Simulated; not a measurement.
# MgZn2O3: the cost of one run

Program: an electronic-structure code. Level of theory: DFT PBE, scalar-relativistic, plane waves, PAW, unless a step names another level. These are calculated values, not measurements.

1 further run of the same task is left out (it didn't finish).

### 1 The structure to begin with

It takes space group P3m1 (No. 156, trigonal). Conventional cell: a = 3.268 Å, b = 3.268 Å, c = 7.964 Å, α = 90.00°, β = 90.00°, γ = 120.00°. Mg (site symmetry 3m) has 4 O at 1.99 to 2.00 Å as nearest neighbours. Zn (site symmetry 3m) has 4 O at 2.00 Å as nearest neighbours. Zn (site symmetry 3m) has 4 O at 2.00 to 2.01 Å as nearest neighbours. O (site symmetry 3m) is surrounded by 3 Mg at 1.99 Å and 1 Zn at 2.00 Å. Around O (site symmetry 3m) lie 4 Zn at 2.00 Å. Around O (site symmetry 3m) lie 1 Mg at 2.00 Å and 3 Zn at 2.01 Å.

As a file:

```cif
data_structure
_symmetry_space_group_name_H-M 'P 1'
_symmetry_Int_Tables_number 1
_cell_length_a 3.2676
_cell_length_b 3.2676
_cell_length_c 7.9645
_cell_angle_alpha 90.000
_cell_angle_beta 90.000
_cell_angle_gamma 120.000
_cell_volume 73.65
loop_
_atom_site_label
_atom_site_type_symbol
_atom_site_fract_x
_atom_site_fract_y
_atom_site_fract_z
_atom_site_occupancy
Mg1 Mg 0.33333 0.66667 0.33045 1
Zn1 Zn 0.00000 0.00000 0.00186 1
Zn2 Zn 0.66667 0.33333 0.66660 1
O1 O 0.00000 0.00000 0.25268 1
O2 O 0.66667 0.33333 0.91747 1
O3 O 0.33333 0.66667 0.58094 1
```

The cell was relaxed beforehand at this level, from a generated guess; it is a trial structure. At a tolerance of 0.02 Å it has space group P3m1 (No. 156); it has 12.27 Å³/atom, an uncorrected energy of -1.81 eV/atom over the elements and, on its mesh, gap 1.24 eV.

### 2 The same geometry with r2SCAN

File input.yaml:

```yaml
crystal:
  lattice:
    - [3.2675957748, 0.0, 0.0]
    - [-1.6337978874, 2.8298209502, 0.0]
    - [0.0, 0.0, 7.964474268]
  atoms:
    - { symbol: Mg, position: [0.3333333333, 0.6666666667, 0.3304451122] }
    - { symbol: Zn, position: [0.0, 0.0, 0.0018591036] }
    - { symbol: Zn, position: [0.6666666667, 0.3333333333, 0.6665990947] }
    - { symbol: O, position: [0.0, 0.0, 0.2526836297] }
    - { symbol: O, position: [0.6666666667, 0.3333333333, 0.9174709098] }
    - { symbol: O, position: [0.3333333333, 0.6666666667, 0.5809421498] }
basis:
  ecutwfc: 500
kpoints:
  mp_grid: { grid: [12, 12, 4] }
  band_path:
    path:
      - [[0.0, 0.0, 0.0], [0.5, 0.0, 0.0], [0.33333333, 0.33333333, 0.0], [0.0, 0.0, 0.0], [0.0, 0.0, 0.5], [0.5, 0.0, 0.5], [0.33333333, 0.33333333, 0.5], [0.0, 0.0, 0.5]]
      - [[0.5, 0.0, 0.5], [0.5, 0.0, 0.0]]
      - [[0.33333333, 0.33333333, 0.5], [0.33333333, 0.33333333, 0.0]]
    npoints: 14
hamiltonian:
  xc: r2scan
scf:
  occupations: { method: gaussian, width: 0.02 }
  n_extra_bands: 15
output:
  forces: true
  stress: true
  eigenvalues: true
  populations: true
  dos: { projected: true, de: 0.02, nscf_kmesh: { grid: [18, 18, 6] } }
  bader: true
```

The run is started by

```sh
$ dft run input.yaml --threads 1 --pin off --max-ram 2560MiB --backend cpu --events-out ev --progress --plain --runs-dir out
```

**Question.** How long does this run take on 1 thread of AMD EPYC (Zen 3), shared host, and how much memory does it need?

About 4.3 min, with a peak of 0.79 GiB.
